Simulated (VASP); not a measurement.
# MgO in VASP: notebook

Runs on MgO. Level: PBE+D3(BJ). Tasks: single point.

All numbers are computed with VASP 6.6.1; they aren't measurements. Logs are shortened: lines on timing, memory, paths and dates and some standing lists are left out, and cuts for length are marked.

## Step 1: The slab as given

The cell holds a slab with vacuum, 2 atoms: a = 3.295 Å, b = 3.295 Å, c = 28.000 Å, α = 90.00°, β = 90.00°, γ = 120.00°.

The cell was built by a generator and needn't be a form met in nature.

## Step 2: Single point, PBE+D3(BJ)

The input, INCAR:

```
ALGO     = Normal         # electronic algorithm
DIPOL    = 0.5 0.5 0.500
EDIFF    = 1E-7           # SCF threshold, eV
ENCUT    = 520            # plane-wave cutoff, eV
GGA      = PE             # functional
IDIPOL   = 3            
ISIF     = 2              # what is computed and relaxed
ISMEAR   = 0              # smearing method
IVDW     = 12             # dispersion correction
LASPH    = True           # aspherical terms in the spheres
LCHARG   = False          # write CHGCAR
LDIPOL   = True         
LREAL    = False          # projectors in reciprocal space
LWAVE    = False          # write WAVECAR
NBANDS   = 11             # bands
NELM     = 100            # most SCF steps
PREC     = Accurate       # precision mode
SIGMA    = 0.02           # smearing width, eV
```

The input, KPOINTS:

```
k-points
0
Gamma
  9 9 1
```

The input, POSCAR:

```
MgO
1.0
    3.2945171183      0.0000000000      0.0000000000
   -1.6472585592      2.8531355176      0.0000000000
    0.0000000000      0.0000000000     28.0000000000
Mg O
1 1
Direct
    0.3333333333      0.6666666667      0.4999998534
    0.6666666667      0.3333333333      0.5000001466
```

Potentials or basis: VASP PAW PBE potentials, release 64 (Mg, O).

Started as:

```
$ cat potpaw_PBE.64/Mg/POTCAR potpaw_PBE.64/O/POTCAR > POTCAR
$ mpirun -np 1 vasp_std > vasp.out
```

OUTCAR:

```text
EDIFF = 1E-7
   ENCUT = 520
   GGA = PE
   ISIF = 2
   ISMEAR = 0
   IVDW = 12
   LASPH = True
   LREAL = False
   NELM = 100
   PREC = Accurate
 IVDW          = 12

 ion  position               nearest neighbor table
   1  0.333  0.667  0.500-   2 1.90   2 1.90   2 1.90
   2  0.667  0.333  0.500-   1 1.90   1 1.90   1 1.90

  LATTYP: Found a hexagonal cell.
 ALAT       =     3.2945171183
 C/A-ratio  =     8.4989693465

  Lattice vectors:

 A1 = (   3.2945171183,   0.0000000000,   0.0000000000)
 A2 = (  -1.6472585592,   2.8531355176,   0.0000000000)
 A3 = (   0.0000000000,   0.0000000000,  28.0000000000)

Analysis of symmetry for initial positions (statically):
=====================================================================
 Subroutine PRICEL returns:
 Original cell was already a primitive cell.

 Routine SETGRP: Setting up the symmetry group for a
 hexagonal supercell.

 Subroutine GETGRP returns: Found 12 space group operations
 (whereof 12 operations were pure point group operations)
 out of a pool of 24 trial point group operations.

The static configuration has the point symmetry D_3h.

Analysis of symmetry for dynamics (positions and initial velocities):
=====================================================================
 Subroutine PRICEL returns:
 Original cell was already a primitive cell.

 Routine SETGRP: Setting up the symmetry group for a
 hexagonal supercell.

 Subroutine GETGRP returns: Found 12 space group operations
 (whereof 12 operations were pure point group operations)
 out of a pool of 24 trial point group operations.

The dynamic configuration has the point symmetry D_3h.

 Subroutine INISYM returns: Found 12 space group operations
 (whereof 12 operations are pure point group operations),
 and found     1 'primitive' translations

----------------------------------------------------------------------------------------

                                     Primitive cell

  volume of cell :     263.1917

  direct lattice vectors                    reciprocal lattice vectors
     3.294517118  0.000000000  0.000000000     0.303534620  0.175245794  0.000000000
    -1.647258559  2.853135518  0.000000000     0.000000000  0.350491589  0.000000000
     0.000000000  0.000000000 28.000000000     0.000000000  0.000000000  0.035714286

  length of vectors
     3.294517118  3.294517118 28.000000000     0.350491589  0.350491589  0.035714286

  position of ions in fractional coordinates (direct lattice)
     0.333333333  0.666666667  0.499999853
     0.666666667  0.333333333  0.500000147

  ion indices of the primitive-cell ions
   primitive index   ion index
                 1           1
                 2           2

----------------------------------------------------------------------------------------

 KPOINTS: k-points

Automatic generation of k-mesh.
 Grid dimensions read from file:
 generate k-points for:    9    9    1

 Generating k-lattice:

  Cartesian coordinates                     Fractional coordinates (reciprocal lattice)
     0.033726069  0.019471755  0.000000000     0.111111111 -0.000000000  0.000000000
     0.000000000  0.038943510  0.000000000     0.000000000  0.111111111  0.000000000
     0.000000000  0.000000000  0.035714286     0.000000000  0.000000000  1.000000000

  Length of vectors
     0.038943510  0.038943510  0.035714286

  Shift w.r.t. Gamma in fractional coordinates (k-lattice)
     0.000000000  0.000000000  0.000000000

 Subroutine IBZKPT returns following result:
 ===========================================

 Found     12 irreducible k-points:

 Following reciprocal coordinates:
            Coordinates               Weight
  0.000000  0.000000  0.000000      1.000000
  0.111111  0.000000  0.000000      6.000000
  0.222222  0.000000  0.000000      6.000000
  0.333333  0.000000  0.000000      6.000000
  0.444444  0.000000  0.000000      6.000000
  0.111111  0.111111  0.000000      6.000000
  0.222222  0.111111  0.000000     12.000000
  0.333333  0.111111  0.000000     12.000000
  0.444444  0.111111  0.000000      6.000000
  0.222222  0.222222  0.000000      6.000000
  0.333333  0.222222  0.000000     12.000000
  0.333333  0.333333  0.000000      2.000000
   k-points           NKPTS =     12   k-points in BZ     NKDIM =     12   number of bands    NBANDS=     11
   number of dos      NEDOS =    301   number of ions     NIONS =      2
   total plane-waves  NPLWV = 164640
   dimension x,y,z NGX =    28 NGY =   28 NGZ =  210
   dimension x,y,z NGXF=    56 NGYF=   56 NGZF=  420
   ions per type =               1   1
   NGX,Y,Z   is equivalent  to a cutoff of  14.13, 14.13, 12.47 a.u.
   NGXF,Y,Z  is equivalent  to a cutoff of  28.26, 28.26, 24.94 a.u.
 SYSTEM =  unknown system
   PREC   = accura    normal or accurate (medium, high low for compatibility)
   ISTART =      0    job   : 0-new  1-cont  2-samecut
   ICHARG =      2    charge: 1-file 2-atom 10-const
   ISPIN  =      1    spin polarized calculation?
   LNONCOLLINEAR =      F non collinear calculations
   LSORBIT =      F    spin-orbit coupling
   LASPH  =      T    aspherical Exc in radial PAW
   ENCUT  =  520.0 eV  38.22 Ry    6.18 a.u.   6.13  6.13 52.06*2*pi/ulx,y,z
   NELM   =    100;   NELMIN=  2; NELMDL= -5     # of ELM steps
   EDIFF  = 0.1E-06   stopping-criterion for ELM
   LREAL  =      F    real-space projection
   EDIFFG = 0.1E-05   stopping-criterion for IOM
   NSW    =      0    number of steps for IOM
   IBRION =     -1    ionic relax: 0-MD 1-quasi-New 2-CG
   NFREE  =      0    steps in history (QN), initial steepest desc. (CG)
   ISIF   =      2    stress and relaxation
   ISYM   =      2    0-nonsym 1-usesym 2-fastsym
   POTIM  = 0.5000    time-step for ionic-motion
   TEBEG  =    0.0;   TEEND  =   0.0 temperature during run
   PSTRESS=    0.0 pullay stress
   NELECT =       8.0000    total number of electrons
   NUPDOWN=      -1.0000    fix difference up-down
   EMIN   =  10.00;   EMAX   =-10.00  energy-range for DOS
   EFERMI =   0.00;   METHOD = LEGACY
   ISMEAR =     0;   SIGMA  =   0.02  broadening in eV -4-tet -1-fermi 0-gaus
   EFERMI_NEDOS =   21; number of points for ismear=-14 and -15
   IALGO  =     38    algorithm
   IMIX   =      4    mixing-type and parameters
     AMIX     =   0.40;   BMIX     =  1.00
     AMIX_MAG =   1.60;   BMIX_MAG =  1.00
  volume/ion in A,a.u.               =     131.60       888.05
  Fermi-wavevector in a.u.,A,eV,Ry     =   0.510914  0.965487  3.551565  0.261033
  Thomas-Fermi vector in A             =   1.524150
   LORBIT       =      0    0 simple, 1 ext, 2 COOP (PROOUT), +10 PAW based schemes
   GGA     = PE    functional components
   LHFCALC =     F    Hartree Fock is set to
   AEXX    =    0.0000 exact exchange contribution
   IVDW    =    12    specifies the selected vdW correction
   LEPSILON=     F    determine dielectric tensor
   LRPA    =     F    only Hartree local field effects (RPA)
 non-spin polarized calculation
 Gauss-broadening in eV      SIGMA  =   0.02
  energy-cutoff  :      520.00
  volume of cell :      263.19
 maximum number of plane-waves:      7134
 NGX is ok and might be reduce to    28
   NGX = 13   NGY = 13   NGZ =105

 dipolmoment           0.000000      0.000000      0.000000 electrons x Angstroem

 number of electron       7.9999996 magnetization

 dipolmoment           0.000000      0.000000     -0.000014 electrons x Angstroem

 Free energy of the ion-electron system (eV)
  ---------------------------------------------------
  ext. energy  EPLUGINS =         0.00000000
  ---------------------------------------------------
  free energy    TOTEN  =       -10.98163432 eV

  energy without entropy =      -10.98163432  energy(sigma->0) =      -10.98163432

 E-fermi :  -4.8117     XC(G=0):  -1.3427

 val. band max:       -4.9533900719   @ k =   0.3333   0.3333   0.0000
 cond. band min:      -1.5688770861   @ k =   0.0000   0.0000   0.0000
 fundamental gap:      3.3845129858
 Fermi energy:        -4.8117383362

 k-point     1 :       0.0000    0.0000    0.0000
  band No.  band energies     occupation
      1     -20.3011      2.00000
      2      -5.9102      2.00000
      3      -5.2804      2.00000
      4      -5.2804      2.00000
      5      -1.5689      0.00000
      6       0.0692      0.00000
      7       0.5949      0.00000
      8       0.9383      0.00000
      9       0.9756      0.00000
     10       1.8274      0.00000
     11       1.8577      0.00000

 k-point     2 :       0.1111    0.0000    0.0000
  band No.  band energies     occupation
      1     -20.2548      2.00000
      2      -5.8212      2.00000
      3      -5.6041      2.00000
      4      -5.3081      2.00000
      5      -1.2025      0.00000
      6       0.2499      0.00000
      7       0.8271      0.00000
      8       1.1553      0.00000
      9       1.2205      0.00000
     10       2.0312      0.00000
     11       2.1069      0.00000

 k-point     3 :       0.2222    0.0000    0.0000
  band No.  band energies     occupation
      1     -20.1356      2.00000
      2      -6.2677      2.00000
      3      -5.5848      2.00000
      4      -5.3769      2.00000
      5      -0.3218      0.00000
      6       0.7707      0.00000
      7       1.5179      0.00000
      8       1.8068      0.00000
      9       1.9342      0.00000
     10       2.6407      0.00000
     11       2.8293      0.00000
[... 99 lines left out ...]
 k-point    11 :       0.3333    0.2222    0.0000
  band No.  band energies     occupation
      1     -19.8625      2.00000
      2      -6.9410      2.00000
      3      -6.0915      2.00000
      4      -5.0062      2.00000
      5       2.9572      0.00000
      6       2.9955      0.00000
      7       4.4180      0.00000
      8       4.8968      0.00000
      9       4.9296      0.00000
     10       5.2393      0.00000
     11       5.2957      0.00000

 k-point    12 :       0.3333    0.3333    0.0000
  band No.  band energies     occupation
      1     -19.8380      2.00000
      2      -6.6348      2.00000
      3      -6.5440      2.00000
      4      -4.9534      2.00000
      5       3.7112      0.00000
      6       4.0688      0.00000
      7       4.2194      0.00000
      8       4.5077      0.00000
      9       5.4635      0.00000
     10       6.1283      0.00000
     11       6.6936      0.00000

------------------------ aborting loop because EDIFF is reached ----------------------------------------

 vacuum level on the upper side and lower side of the slab       (xc-potential included)        -0.014        -0.014

 Edisp (eV)   -0.16041

 E8    (eV) :    -0.0668

  FORCE on cell =-STRESS in cart. coord.  units (eV):
  Direction    XX          YY          ZZ          XY          YZ          ZX
  --------------------------------------------------------------------------------------
  -------------------------------------------------------------------------------------
  Total      -0.03997    -0.03997    -0.02199     0.00000     0.00000    -0.00000
  in kB      -0.24335    -0.24335    -0.13383     0.00000     0.00000    -0.00000
  external pressure =       -0.21 kB  Pullay stress =        0.00 kB

 VOLUME and BASIS-vectors are now :
 -----------------------------------------------------------------------------
  energy-cutoff  :      520.00
  volume of cell :      263.19
      direct lattice vectors                 reciprocal lattice vectors
     3.294517118  0.000000000  0.000000000     0.303534620  0.175245794  0.000000000
    -1.647258559  2.853135518  0.000000000     0.000000000  0.350491589  0.000000000
     0.000000000  0.000000000 28.000000000     0.000000000  0.000000000  0.035714286

 POSITION                                       TOTAL-FORCE (eV/Angst)
 -----------------------------------------------------------------------------------
     -0.00000      1.90209     14.00000         0.000000      0.000000      0.000000
      1.64726      0.95105     14.00000        -0.000000      0.000000      0.000000
 -----------------------------------------------------------------------------------
    total drift:                               -0.000001      0.000001     -0.005895

  FREE ENERGIE OF THE ION-ELECTRON SYSTEM (eV)
  ---------------------------------------------------
  free  energy   TOTEN  =       -11.1420438110 eV

  energy  without entropy=      -11.1420438110  energy(sigma->0) =      -11.14204381

 vacuum level on the upper side and lower side of the slab         0.574         0.574
```

Wall time 74 s (1 thread of AMD EPYC 7R13 (Zen 3), shared host); peak memory 0.38 GiB.

Results:

- Free energy: -11.1420 eV
- Band gap on the k mesh: 3.38 eV, indirect (least direct gap 3.71 eV)
- Dispersion energy per atom: -0.080 eV

Levels at points of the mesh, in eV from the valence-band top:
```tsv
k point	band 1	band 2	band 3	band 4	band 5	band 6	band 7	band 8	band 9
(0.00, 0.00, 0.00)	-15.35	-0.96	-0.33	-0.33	3.38	5.02	5.55	5.89	5.93
```

A hybrid or GW would open this gap; PBE tends to underestimate it.

[end of part 1 of 2]
